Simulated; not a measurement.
## Equation of state of hafnium, omega (AlB2-type)

These are results of DFT, BLYP, plane waves (420 eV) with PAW, scalar-relativistic, not measurements. The PAW files were generated under PBE, with cores re-solved for the functional.

The cell is scaled uniformly from the relaxed one, with fractional coordinates and shape fixed. Energies are extrapolated to zero smearing, pressures are those at the given smearing. Magnetic state: spin not included.

| V (Å³/atom) | E − E₀ (meV/atom) | P (GPa) |
| --- | --- | --- |
| 20.188 | 126.0 | 16.41 |
| 21.105 | 51.9 | 9.88 |
| 22.023 | 11.8 | 4.49 |
| 22.941 | 0.0 | 0.04 |
| 23.858 | 11.4 | -3.65 |
| 24.776 | 42.2 | -6.70 |
| 25.694 | 88.8 | -9.21 |

**Question.** Fit a third-order Birch-Murnaghan equation.

**Answer.** V₀ = 22.92 Å³/atom, B₀ = 102 GPa, B₀′ = 3.7.

Run times: 7 timed runs behind this (BLYP equation of state; inputs of 3 atoms) took 6.2 to 8.8 s of wall time each (median 8.2 s), on 2 threads of Arm Neoverse V1. The hosts were shared, so the times are rough. The program was a development build.
